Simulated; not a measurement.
An input:

```yaml
crystal:
  lattice:
    - [-3.2474817794, 2.869230304, 1.395731175]
    - [2.869230304, -3.2474817794, 1.395731175]
    - [2.9489099055, 2.9489099055, -2.0884994451]
  atoms:
    - { symbol: As, position: [0.0281296555, 0.9718703445, 1.0] }
    - { symbol: As, position: [0.7218703445, 0.2781296555, 0.5] }
hamiltonian:
  xc: pbe
  pseudopotentials:
    kind: paw
    paw:
      As: "pseudopotentials/As.paw"
basis:
  ecutwfc: 420
  fft_grid_basis: typed
kpoints:
  mp_grid: { grid: [23, 23, 14], shift: [0, 0, 0] }
magnetization:
  spin_polarized: false
scf:
  occupations: { method: fermi_dirac, width: 0.1 }
```

Terminal output

```
Engine: dft, x86_64-unknown-linux-gnu
Pseudopotentials: kind: paw
Pseudopotential: As, paw, valence charge 15, recommended cutoff 420 eV (normal) 
Functional definition: PBE
  parameter kappa = 0.804
  parameter beta = 0.06672455060314922
  exchange = pbe_x(kappa = kappa, mu = beta*pi^2/3)
  correlation = pbe_c(beta = beta)
Crystal: 2 atoms, lattice volume = 45.519 Å³
Basis set: ecut = 420 eV, 883 PW (Γ)
Bands: 19, of which v1, the nominal top of the filled ones, is band 15 counted from 1 (14 counted from 0)
Symmetry: 4 space group operations
Space group: C2/c (ITA 15), of the structure as read, at distance tolerance 3.6e-5 Å
k-points: 1944 of 7406
Non-local potential: As, projectors of the file, l = 0: 2, l = 1: 2, l = 2: 3, l = 3: 1
PAW form: soft (Blöchl's): semilocal exchange-correlation on the pseudo side does not see the compensation charge
PAW one-centre angular grid: As, 590 points (default); XC on 64 Gauss nodes
Initial density: superposition of atomic densities (neutral atoms: chi_scale 0, normalization atom), corrected by the library's trained network
Initial wavefunctions: pseudopotential atomic-orbital guess
Functional: x = pbe(κ = 0.804, μ = 0.2195149727645171), c = pbe(β = 0.06672455060314922)
SCF iter   1: F=—  HF=-9712.061343 eV  |F-HF|=—  |Δ(HF+E_count)|=         —  Δρ=1.49e-3  dr2=1.75e-3  ethr=1.77e-3  ⟨swp⟩=5.4  Hψ=171980  notcnv=0
SCF iter   2: F=—  HF=-9712.061143 eV  |F-HF|=—  |Δ(HF+E_count)|=   2.00e-4  Δρ=1.03e-3  dr2=9.15e-4  ethr=5.82e-6  ⟨swp⟩=2.2  Hψ=74191  notcnv=0
SCF iter   3: F=—  HF=-9712.061180 eV  |F-HF|=—  |Δ(HF+E_count)|=   3.69e-5  Δρ=4.37e-4  dr2=2.43e-4  ethr=3.05e-6  ⟨swp⟩=2.0  Hψ=65962  notcnv=0
SCF iter   4: F=—  HF=-9712.061100 eV  |F-HF|=—  |Δ(HF+E_count)|=   8.01e-5  Δρ=2.74e-4  dr2=2.21e-5  ethr=8.11e-7  ⟨swp⟩=3.0  Hψ=68248  notcnv=0
SCF iter   5: F=—  HF=-9712.061106 eV  |F-HF|=—  |Δ(HF+E_count)|=   6.19e-6  Δρ=6.86e-5  dr2=2.23e-6  ethr=7.36e-8  ⟨swp⟩=2.0  Hψ=66175  notcnv=0
SCF iter   6: F=—  HF=-9712.061101 eV  |F-HF|=—  |Δ(HF+E_count)|=   5.03e-6  Δρ=3.16e-5  dr2=3.93e-7  ethr=7.43e-9  ⟨swp⟩=2.0  Hψ=66132  notcnv=0
SCF iter   7: F=—  HF=-9712.061100 eV  |F-HF|=—  |Δ(HF+E_count)|=   5.74e-7  Δρ=9.72e-6  dr2=2.87e-8  ethr=3.33e-10  ⟨swp⟩=3.0  Hψ=103021  notcnv=0
SCF iter   8: F=-9712.061100 eV  HF=-9712.061100 eV  |F-HF|=3.59e-9  |Δ(HF+E_count)|=   5.18e-8  Δρ=2.01e-6  dr2=1.20e-9  ethr=9.57e-11  ⟨swp⟩=3.0  Hψ=97301  notcnv=0
SCF 1 converged in 8 iterations: F = -9712.061100 eV  dr2 = 1.20e-9
SCF converged after 8 iterations
Free energy (F): -9712.061100 eV
Harris-Foulkes:  -9712.061100 eV  (|F-HF|=3.59e-9)
Internal energy: -9712.039045 eV  (E = F + TS)
E sigma→0 (E₀):  -9712.050073 eV
Entropy (-TS):   -0.022055 eV (-11.028 meV/atom)
Fermi energy:    9.567844 eV
--- Per-component energies (eV) ---
  E_band       = -489.882155
  E_kinetic    = 203.893051
  E_local      = -3468.063615  (includes V_loc(G=0)·N_el)
  E_nonlocal   = -1341.575510
  E_hartree    = 1903.642801
  E_xc         = -157.910882
  E_vxc        = -157.666760  (∫ρ·V_xc dr)
  E_paw        = -3668.991491  (= ΣΔE_a)
  E_vpaw       = 466.242791  (= ΣTr[D̂ρ^β])
  E_aug_tail   = 0.000016  (compensation charges beyond the density's cutoff)
  E_ewald      = -3183.033414
  E_smearing   = -0.022055  (= −TS)
  E_closure    = 0.000000  (closes the sum)
  Σ components = -9712.061100   (vs F -9712.061100, Δ=0.00e0)
```

Command:

```sh
dft run input.yaml --threads 1 --pin off --max-ram 3584MiB --backend cpu --events-out ev --progress --plain --runs-dir out
```

On 1 thread of Intel(R) Xeon(R) Platinum 8259CL CPU @ 2.50GHz (Skylake/Cascade Lake) (shared host) this took about 99 s of wall time and 99 s of CPU time.
